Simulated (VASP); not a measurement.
# WSe2 in VASP: notebook, part 2 of 2

VASP 6.6.1. Earlier steps stand in the parts before.

## 3. Single point, PBE

INCAR reads:

```
PREC = Accurate
ENCUT = 520
EDIFF = 1E-7
ISMEAR = 0
SIGMA = 0.05
LREAL = F
LASPH = T
NELM = 100
ALGO = Normal
ISIF = 2
LWAVE = F
LCHARG = F
LDIPOL = T
IDIPOL = 3
DIPOL = 0.5 0.5 0.500
GGA = PE
NBANDS = 35
LVHAR = T
LVACPOTAV = T
```

KPOINTS reads:

```
Automatic mesh
0
Gamma
  12 12 1
```

POSCAR reads:

```
WSe2                                    
1.0
    3.2870051579     -0.0000000152     -0.0000000000
    1.6435025555      2.8466299420      0.0000000000
    0.0000000000      0.0000000000     26.1838419647
  Se              W             
     4     2
Direct
     0.9999999990000035    0.9999999990000035    0.3135900610639187
     0.9999999990000035    0.9999999990000035    0.4423029765754261
     0.6666666650000010    0.6666666650000010    0.5581297828209655
     0.6666666650000010    0.6666666650000010    0.6868713230531627
     0.3333333320000023    0.3333333320000023    0.3780126781640550
     0.9999999979999998    0.9999999979999998    0.6224856466224692
```

Potentials or basis: VASP PAW PBE potentials, release 64 (Se, W_sv).

The run is started by

```console
cat potpaw_PBE.64/Se/POTCAR potpaw_PBE.64/W_sv/POTCAR > POTCAR
mpirun -np 1 vasp_std > vasp.out
```

OUTCAR:

```text
PREC = Accurate
   ENCUT = 520
   EDIFF = 1E-7
   ISMEAR = 0
   LREAL = F
   LASPH = T
   NELM = 100
   ISIF = 2
   GGA = PE

 ion  position               nearest neighbor table
   1  1.000  1.000  0.314-   5 2.54   5 2.54   5 2.54
   2  1.000  1.000  0.442-   5 2.54   5 2.54   5 2.54
   3  0.667  0.667  0.558-   6 2.54   6 2.54   6 2.54
   4  0.667  0.667  0.687-   6 2.54   6 2.54   6 2.54
   5  0.333  0.333  0.378-   2 2.54   2 2.54   2 2.54   1 2.54   1 2.54   1 2.54
   6  1.000  1.000  0.622-   3 2.54   3 2.54   3 2.54   4 2.54   4 2.54   4 2.54

  LATTYP: Found a hexagonal cell.
 ALAT       =     3.2870051227
 C/A-ratio  =     7.9658658832

  Lattice vectors:

 A1 = (  -1.6435025555,  -2.8466299420,   0.0000000000)
 A2 = (   3.2870051579,  -0.0000000152,   0.0000000000)
 A3 = (   0.0000000000,   0.0000000000,  26.1838419647)

Analysis of symmetry for initial positions (statically):
=====================================================================
 Subroutine PRICEL returns:
 Original cell was already a primitive cell.

 Routine SETGRP: Setting up the symmetry group for a
 hexagonal supercell.

 Subroutine GETGRP returns: Found  6 space group operations
 (whereof  6 operations were pure point group operations)
 out of a pool of 24 trial point group operations.

The static configuration has the point symmetry C_3v.

Analysis of symmetry for dynamics (positions and initial velocities):
=====================================================================
 Subroutine PRICEL returns:
 Original cell was already a primitive cell.

 Routine SETGRP: Setting up the symmetry group for a
 hexagonal supercell.

 Subroutine GETGRP returns: Found  6 space group operations
 (whereof  6 operations were pure point group operations)
 out of a pool of 24 trial point group operations.

The dynamic configuration has the point symmetry C_3v.

 Subroutine INISYM returns: Found  6 space group operations
 (whereof  6 operations are pure point group operations),
 and found     1 'primitive' translations

----------------------------------------------------------------------------------------

                                     Primitive cell

  volume of cell :     244.9993

  direct lattice vectors                    reciprocal lattice vectors
     3.287005158 -0.000000015  0.000000000     0.304228302 -0.175646291  0.000000000
     1.643502556  2.846629942  0.000000000     0.000000002  0.351292587  0.000000000
     0.000000000  0.000000000 26.183841965     0.000000000  0.000000000  0.038191492

  length of vectors
     3.287005158  3.287005123 26.183841965     0.351292584  0.351292587  0.038191492

  position of ions in fractional coordinates (direct lattice)
     0.999999999  0.999999999  0.313590061
     0.999999999  0.999999999  0.442302977
     0.666666665  0.666666665  0.558129783
     0.666666665  0.666666665  0.686871323
     0.333333332  0.333333332  0.378012678
     0.999999998  0.999999998  0.622485647

  ion indices of the primitive-cell ions
   primitive index   ion index
                 1           1
                 2           2
[... 33 lines left out ...]
  0.000000  0.000000  0.000000      1.000000
  0.083333  0.000000  0.000000      6.000000
  0.166667  0.000000  0.000000      6.000000
  0.250000 -0.000000  0.000000      6.000000
  0.333333  0.000000  0.000000      6.000000
  0.416667  0.000000  0.000000      6.000000
[... 11 lines left out ...]
 -0.416667  0.250000  0.000000     12.000000
 -0.333333  0.333333  0.000000      2.000000
   k-points           NKPTS =     19   k-points in BZ     NKDIM =     19   number of bands    NBANDS=     35
   number of dos      NEDOS =    301   number of ions     NIONS =      6
   total plane-waves  NPLWV = 112896
   dimension x,y,z NGX =    24 NGY =   24 NGZ =  196
   dimension x,y,z NGXF=    48 NGYF=   48 NGZF=  392
   ions per type =               4   2
   NGX,Y,Z   is equivalent  to a cutoff of  12.14, 12.14, 12.44 a.u.
   NGXF,Y,Z  is equivalent  to a cutoff of  24.28, 24.28, 24.89 a.u.
 SYSTEM =  unknown system
   PREC   = accura    normal or accurate (medium, high low for compatibility)
   ISTART =      0    job   : 0-new  1-cont  2-samecut
   ICHARG =      2    charge: 1-file 2-atom 10-const
   ISPIN  =      1    spin polarized calculation?
   LNONCOLLINEAR =      F non collinear calculations
   LSORBIT =      F    spin-orbit coupling
   LASPH  =      T    aspherical Exc in radial PAW
   ENCUT  =  520.0 eV  38.22 Ry    6.18 a.u.   6.11  6.11 48.68*2*pi/ulx,y,z
   NELM   =    100;   NELMIN=  2; NELMDL= -5     # of ELM steps
   EDIFF  = 0.1E-06   stopping-criterion for ELM
   LREAL  =      F    real-space projection
   EDIFFG = 0.1E-05   stopping-criterion for IOM
   NSW    =      0    number of steps for IOM
   IBRION =     -1    ionic relax: 0-MD 1-quasi-New 2-CG
   NFREE  =      0    steps in history (QN), initial steepest desc. (CG)
   ISIF   =      2    stress and relaxation
   ISYM   =      2    0-nonsym 1-usesym 2-fastsym
   POTIM  = 0.5000    time-step for ionic-motion
   TEBEG  =    0.0;   TEEND  =   0.0 temperature during run
   PSTRESS=    0.0 pullay stress
   NELECT =      52.0000    total number of electrons
   NUPDOWN=      -1.0000    fix difference up-down
   EMIN   =  10.00;   EMAX   =-10.00  energy-range for DOS
   EFERMI =   0.00;   METHOD = LEGACY
   ISMEAR =     0;   SIGMA  =   0.05  broadening in eV -4-tet -1-fermi 0-gaus
   EFERMI_NEDOS =   21; number of points for ismear=-14 and -15
   IALGO  =     38    algorithm
   IMIX   =      4    mixing-type and parameters
     AMIX     =   0.40;   BMIX     =  1.00
     AMIX_MAG =   1.60;   BMIX_MAG =  1.00
  volume/ion in A,a.u.               =      40.83       275.56
  Fermi-wavevector in a.u.,A,eV,Ry     =   0.976535  1.845383 12.974789  0.953620
  Thomas-Fermi vector in A             =   2.107161
   LORBIT       =      0    0 simple, 1 ext, 2 COOP (PROOUT), +10 PAW based schemes
   GGA     = PE    functional components
   LHFCALC =     F    Hartree Fock is set to
   AEXX    =    0.0000 exact exchange contribution
   IVDW    =     0    specifies the selected vdW correction
   LEPSILON=     F    determine dielectric tensor
   LRPA    =     F    only Hartree local field effects (RPA)
 non-spin polarized calculation
 Gauss-broadening in eV      SIGMA  =   0.05
  energy-cutoff  :      520.00
  volume of cell :      245.00
 maximum number of plane-waves:      6646
   NGX = 13   NGY = 13   NGZ = 97

 number of electron      51.9999987 magnetization

 dipolmoment           0.000000      0.000000     -0.003596 electrons x Angstroem

 Free energy of the ion-electron system (eV)
  ---------------------------------------------------
  ext. energy  EPLUGINS =         0.00000000
  ---------------------------------------------------
  free energy    TOTEN  =       -43.15576583 eV

  energy without entropy =      -43.15576583  energy(sigma->0) =      -43.15576583

 E-fermi :   0.8698     XC(G=0):  -5.7317

 val. band max:        0.5739446212   @ k =   0.0000   0.0000   0.0000
 cond. band min:       1.8774683441   @ k =   0.3333   0.1667   0.0000
 fundamental gap:      1.3035237229
 Fermi energy:         0.8698401453

 k-point     1 :       0.0000    0.0000    0.0000
  band No.  band energies     occupation
      1     -73.6590      2.00000
      2     -73.5930      2.00000
      3     -37.9047      2.00000
      4     -37.8379      2.00000
      5     -37.7702      2.00000
      6     -37.7702      2.00000
[... 711 lines left out ...]
     34       5.3587      0.00000
     35       5.9629      0.00000

------------------------ aborting loop because EDIFF is reached ----------------------------------------

  FORCE on cell =-STRESS in cart. coord.  units (eV):
  Direction    XX          YY          ZZ          XY          YZ          ZX
  --------------------------------------------------------------------------------------
  -------------------------------------------------------------------------------------
  Total        2.4349109      2.4349109      1.7791263     -0.0000000      0.0000000     -0.0000000
  in kB       15.9231464     15.9231462     11.6346305     -0.0000002      0.0000000     -0.0000000
  external PRESSURE =      14.4936410 kB  Pullay stress =       0.0000000 kB

 VOLUME and BASIS-vectors are now :
 -----------------------------------------------------------------------------
  energy-cutoff  :      520.00
  volume of cell :      245.00
      direct lattice vectors                 reciprocal lattice vectors
     3.287005158 -0.000000015  0.000000000     0.304228302 -0.175646291  0.000000000
     1.643502556  2.846629942  0.000000000     0.000000002  0.351292587  0.000000000
     0.000000000  0.000000000 26.183841965     0.000000000  0.000000000  0.038191492

 POSITION                                       TOTAL-FORCE (eV/Angst)
 -----------------------------------------------------------------------------------
      4.93051      2.84663      8.21099         0.000000      0.000000     -0.125118
      4.93051      2.84663     11.58119         0.000000      0.000000     -0.021090
      3.28701      1.89775     14.61398         0.000000      0.000000      0.021134
      3.28701      1.89775     17.98493         0.000000      0.000000      0.126258
      1.64350      0.94888      9.89782        -0.000000      0.000000     -0.080079
      4.93051      2.84663     16.29907        -0.000000     -0.000000      0.078895
 -----------------------------------------------------------------------------------
    total drift:                                0.000028      0.000015      0.000514

  FREE ENERGIE OF THE ION-ELECTRON SYSTEM (eV)
  ---------------------------------------------------
  free  energy   TOTEN  =       -43.1557658330 eV

  energy  without entropy=      -43.1557658330  energy(sigma->0) =      -43.15576583

 vacuum level on the upper side and lower side of the slab         5.444         5.514
```

It took 2.7 min on 1 thread of Intel Xeon 6975P-C (Granite Rapids), shared host; peak memory 0.4 GiB.

What came out:

```
Free energy                            : -43.1558 eV
Largest force                          : 0.126 eV/Å
Band gap on the k mesh                 : 1.30 eV, indirect (least direct gap 1.59 eV)
Ionisation potential of the upper face : 4.87 eV
```

Forces on the atoms (eV/Å):
```
Se   0.000  0.000 -0.125
Se   0.000  0.000 -0.021
Se   0.000  0.000  0.021
Se   0.000  0.000  0.126
W    0.000  0.000 -0.080
W    0.000  0.000  0.079
```

Levels at points of the mesh, in eV from the valence-band top:
| k point | band 24 | band 25 | band 26 | band 27 | band 28 | band 29 |
| --- | --- | --- | --- | --- | --- | --- |
| (0.00, 0.00, 0.00) | -1.30 | -0.76 | 0.00 | 2.74 | 2.74 | 2.84 |
| (0.50, 0.00, 0.00) | -1.14 | -1.13 | -0.97 | 2.27 | 2.34 | 2.53 |

Caveat: spin-orbit coupling is left out, which moves the levels of the heavy elements.
